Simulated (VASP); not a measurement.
# AlGaN2 (an interface model) in VASP: a series of runs, part 2 of 2

VASP 6.6.1.

### 3 Electrostatic potential, PBE

This run uses another cell than the first one, of 11.12 Å³/atom, 1.008 times its volume.

File INCAR:

```
SYSTEM = AlGaN2
ALGO = Fast ; EDIFF = 1E-6
ENCUT = 520 ; GGA = PE
ISIF = 2 ; ISMEAR = 0
KPAR = 8 ; LASPH = .True.
LCHARG = .True. ; LREAL = .False.
LVHAR = .True. ; LWAVE = .False.
NELM = 60 ; PREC = Accurate
SIGMA = 0.05
```

File KPOINTS:

```
k-points
0
Gamma
  7 4 1
  0 0 0
```

File POSCAR:

```
AlGaN2                                  
1.0
    3.1561577557      0.0000000000      0.0000000000
    0.0000000000      5.1129755643      0.0000000000
    0.0000000000      0.0000000000     22.0481548228
  Al              N               Ga            
     8    16     8
Direct
     0.0000000000000000    0.0006094679266598    0.0808474351871174
     0.5000000000000000    0.0003674718697100    0.2026834526291492
     0.5000000000000000    0.5008917369505936    0.0402644778261588
     0.0000000000000000    0.5005826981496981    0.1619960638911988
     0.0000000000000000    0.0005826981496978    0.3247021943088017
     0.5000000000000000    0.0008917369505937    0.4464337803738418
     0.5000000000000000    0.5003674718697099    0.2840148055708513
     0.0000000000000000    0.5006094679266601    0.4058508230128832
     0.0000000000000000    0.6235895243333438    0.0801949520927661
     0.5000000000000000    0.6218601347731060    0.2021896339961184
     0.5000000000000000    0.1254476362731768    0.0416880944640773
     0.0000000000000000    0.1222789855920848    0.1626023074110286
     0.0000000000000000    0.6222789855920848    0.3240959507889721
     0.5000000000000000    0.6254476362731767    0.4450101637359232
     0.5000000000000000    0.1218601347731062    0.2845086242038822
     0.0000000000000000    0.1235895243333439    0.4065033061072344
     0.0000000000000000    0.6192229484776569    0.5734786034699927
     0.5000000000000000    0.6206700288897830    0.7015296614864773
     0.5000000000000000    0.1170858683837530    0.5281055367950876
     0.0000000000000000    0.1202928276795158    0.6570605205690457
     0.0000000000000000    0.6202928276795159    0.8296377376309548
     0.5000000000000000    0.6170858683837529    0.9585927213049182
     0.5000000000000000    0.1206700288897829    0.7851685966135215
     0.0000000000000000    0.1192229484776570    0.9132196547300079
     0.0000000000000000    0.0009312622062417    0.5726495080336239
     0.5000000000000000    0.0011650225139874    0.7008527630258871
     0.5000000000000000    0.5000273006895951    0.5296279936126158
     0.0000000000000000    0.5009770852910927    0.6577822143575640
     0.0000000000000000    0.0009770852910928    0.8289160438424366
     0.5000000000000000    0.0000273006895952    0.9570702644873901
     0.5000000000000000    0.5011650225139874    0.7858454950741117
     0.0000000000000000    0.5009312622062416    0.9140487501663767
```

Potentials or basis: VASP PAW PBE potentials, release 64 (Al, N, Ga_d).

The run is started by

```sh
$ cat potpaw_PBE.64/Al/POTCAR potpaw_PBE.64/N/POTCAR potpaw_PBE.64/Ga_d/POTCAR > POTCAR
$ mpirun -np 8 vasp_std > vasp.out
```

OUTCAR:

```text
SYSTEM = AlGaN2
   EDIFF = 1E-6
   ENCUT = 520
   GGA = PE
   ISIF = 2
   ISMEAR = 0
   LASPH = .True.
   LREAL = .False.
   NELM = 60
   PREC = Accurate

 ion  position               nearest neighbor table
   1  0.000  0.001  0.081-  12 1.91  11 1.91  11 1.91   9 1.93   2 3.12   2 3.12   4 3.12   4 3.12
                             3 3.13   3 3.13   3 3.14   3 3.14
   2  0.500  0.000  0.203-  15 1.91  12 1.91  12 1.91  10 1.94   1 3.12   1 3.12   5 3.12   5 3.12
                             7 3.12   7 3.12   4 3.13   4 3.13   4 3.14   4 3.14
   3  0.500  0.501  0.040-  22 1.90   9 1.91   9 1.91  11 1.92   4 3.11   4 3.11   1 3.13   1 3.13
                             1 3.14   1 3.14
   4  0.000  0.501  0.162-   9 1.91  10 1.91  10 1.91  12 1.93   3 3.11   3 3.11   7 3.12   7 3.12
                             1 3.12   1 3.12   2 3.13   2 3.13   2 3.14   2 3.14
   5  0.000  0.001  0.325-  16 1.91  15 1.91  15 1.91  13 1.93   6 3.11   6 3.11   2 3.12   2 3.12
                             8 3.12   8 3.12   7 3.13   7 3.13   7 3.14   7 3.14
   6  0.500  0.001  0.446-  19 1.90  16 1.91  16 1.91  14 1.92   5 3.11   5 3.11   8 3.13   8 3.13
                             8 3.14   8 3.14
   7  0.500  0.500  0.284-  10 1.91  13 1.91  13 1.91  15 1.94   8 3.12   8 3.12   4 3.12   4 3.12
                             2 3.12   2 3.12   5 3.13   5 3.13   5 3.14   5 3.14
   8  0.000  0.501  0.406-  13 1.91  14 1.91  14 1.91  16 1.93   7 3.12   7 3.12   5 3.12   5 3.12
                             6 3.13   6 3.13   6 3.14   6 3.14
   9  0.000  0.624  0.080-   4 1.91   3 1.91   3 1.91   1 1.93
  10  0.500  0.622  0.202-   7 1.91   4 1.91   4 1.91   2 1.94
  11  0.500  0.125  0.042-   1 1.91   1 1.91   3 1.92  30 1.97
  12  0.000  0.122  0.163-   1 1.91   2 1.91   2 1.91   4 1.93
  13  0.000  0.622  0.324-   8 1.91   7 1.91   7 1.91   5 1.93
  14  0.500  0.625  0.445-   8 1.91   8 1.91   6 1.92  27 1.97
[... 16 lines left out ...]
  31  0.500  0.501  0.786-  23 1.95  21 1.95  21 1.95  18 1.96
  32  0.000  0.501  0.914-  22 1.95  22 1.95  24 1.95  21 1.96

  LATTYP: Found a simple orthorhombic cell.
 ALAT       =     3.1561577557
 B/A-ratio  =     1.6200000000
 C/A-ratio  =     6.9857581685

  Lattice vectors:

 A1 = (   3.1561577557,   0.0000000000,   0.0000000000)
 A2 = (   0.0000000000,   5.1129755643,   0.0000000000)
 A3 = (   0.0000000000,   0.0000000000,  22.0481548228)

[... 206 lines left out ...]
 non-spin polarized calculation
 RMM-DIIS sequential band-by-band and
 Gauss-broadening in eV      SIGMA  =   0.05
  energy-cutoff  :      520.00
  volume of cell :      355.80
 maximum number of plane-waves:      9616
 NGX is ok and might be reduce to    24
   NGX = 11   NGY = 19   NGZ = 81

 number of electron     207.9999969 magnetization

 Free energy of the ion-electron system (eV)
  ---------------------------------------------------
  ext. energy  EPLUGINS =         0.00000000
  ---------------------------------------------------
  free energy    TOTEN  =      -216.13187039 eV

  energy without entropy =     -216.13187039  energy(sigma->0) =     -216.13187039

 E-fermi :   6.0490     XC(G=0): -11.2273

 val. band max:        5.8344192500   @ k =   0.0000   0.0000   0.0000
 cond. band min:       8.2073839473   @ k =   0.0000   0.0000   0.0000
 fundamental gap:      2.3729646972
 Fermi energy:         6.0489715961

 k-point     1 :       0.0000    0.0000    0.0000
  band No.  band energies     occupation
      1     -10.0542      2.00000
      2      -9.8411      2.00000
      3      -9.6839      2.00000
      4      -9.4125      2.00000
      5      -9.3837      2.00000
      6      -9.1919      2.00000
[... 1417 lines left out ...]
    115      11.1942      0.00000
    116      11.1944      0.00000
 [bands above 116 left out]

------------------------ aborting loop because EDIFF is reached ----------------------------------------

  FORCE on cell =-STRESS in cart. coord.  units (eV):
  Direction    XX          YY          ZZ          XY          YZ          ZX
  --------------------------------------------------------------------------------------
  -------------------------------------------------------------------------------------
  Total        4.1046258      3.7859846      0.1847745      0.0000000      0.0000000      0.0000000
  in kB       18.4832987     17.0484442      0.8320470      0.0000000      0.0000000      0.0000000
  external PRESSURE =      12.1212633 kB  Pullay stress =       0.0000000 kB

 VOLUME and BASIS-vectors are now :
 -----------------------------------------------------------------------------
  energy-cutoff  :      520.00
  volume of cell :      355.80
      direct lattice vectors                 reciprocal lattice vectors
     3.156157756  0.000000000  0.000000000     0.316840943  0.000000000  0.000000000
     0.000000000  5.112975564  0.000000000     0.000000000  0.195580829  0.000000000
     0.000000000  0.000000000 22.048154823     0.000000000  0.000000000  0.045355269

 POSITION                                       TOTAL-FORCE (eV/Angst)
 -----------------------------------------------------------------------------------
      0.00000      0.00312      1.78254         0.000000      0.002758      0.018063
      1.57808      0.00188      4.46880         0.000000      0.003878      0.010935
      1.57808      2.56105      0.88776         0.000000      0.013248     -0.003646
      0.00000      2.55947      3.57171         0.000000      0.012111      0.012595
      0.00000      0.00298      7.15908         0.000000      0.012111     -0.012595
      1.57808      0.00456      9.84304         0.000000      0.013248      0.003646
[... 24 lines left out ...]
      1.57808      2.56244     17.32644         0.000000     -0.004198      0.008959
      0.00000      2.56125     20.15309         0.000000     -0.006261      0.005920
 -----------------------------------------------------------------------------------
    total drift:                                0.000000     -0.002879     -0.000067

  FREE ENERGIE OF THE ION-ELECTRON SYSTEM (eV)
  ---------------------------------------------------
  free  energy   TOTEN  =      -216.1318703894 eV

  energy  without entropy=     -216.1318703894  energy(sigma->0) =     -216.13187039
```

stdout:

```text
POSCAR found type information on POSCAR AlN Ga
 POSCAR found :  3 types and      32 ions
 scaLAPACK will be used
 -----------------------------------------------------------------------------
|                                                                             |
|           W    W    AA    RRRRR   N    N  II  N    N   GGGG   !!!           |
|           W    W   A  A   R    R  NN   N  II  NN   N  G    G  !!!           |
[... 24 lines left out ...]
 -----------------------------------------------------------------------------

 LDA part: xc-table for (Slater+PW92), standard interpolation
 POSCAR, INCAR and KPOINTS ok, starting setup
 FFT: planning ... GRIDC
 FFT: planning ... GRID_SOFT
 FFT: planning ... GRID
 WAVECAR not read
 entering main loop
```

It took 3.1 min on 8 MPI ranks of Intel Xeon Platinum 8488C (Sapphire Rapids), shared host; peak memory 0.64 GiB.

Results:

```yaml
Free_energy: -216.1319 eV
Pressure: 1.2 GPa
Largest_force: 0.019 eV/Å
Band_gap_on_the_k_mesh: 2.37 eV, direct
```

Forces on the atoms (eV/Å):
```
Al   0.000  0.003  0.018
Al   0.000  0.004  0.011
Al   0.000  0.013 -0.004
Al   0.000  0.012  0.013
Al   0.000  0.012 -0.013
Al   0.000  0.013  0.004
Al   0.000  0.004 -0.011
Al   0.000  0.003 -0.018
N    0.000  0.001 -0.003
N    0.000  0.014  0.005
N    0.000  0.014 -0.011
N    0.000  0.007 -0.008
N    0.000  0.007  0.008
N    0.000  0.014  0.011
N    0.000  0.014 -0.005
N    0.000  0.001  0.003
N    0.000 -0.002 -0.003
N    0.000 -0.015 -0.006
N    0.000 -0.013  0.001
N    0.000 -0.006 -0.018
N    0.000 -0.006  0.018
N    0.000 -0.013 -0.001
N    0.000 -0.015  0.006
N    0.000 -0.002  0.003
Ga   0.000 -0.006 -0.006
Ga   0.000 -0.004 -0.009
Ga   0.000 -0.011  0.005
Ga   0.000 -0.011  0.015
Ga   0.000 -0.011 -0.015
Ga   0.000 -0.011 -0.005
Ga   0.000 -0.004  0.009
Ga   0.000 -0.006  0.006
```
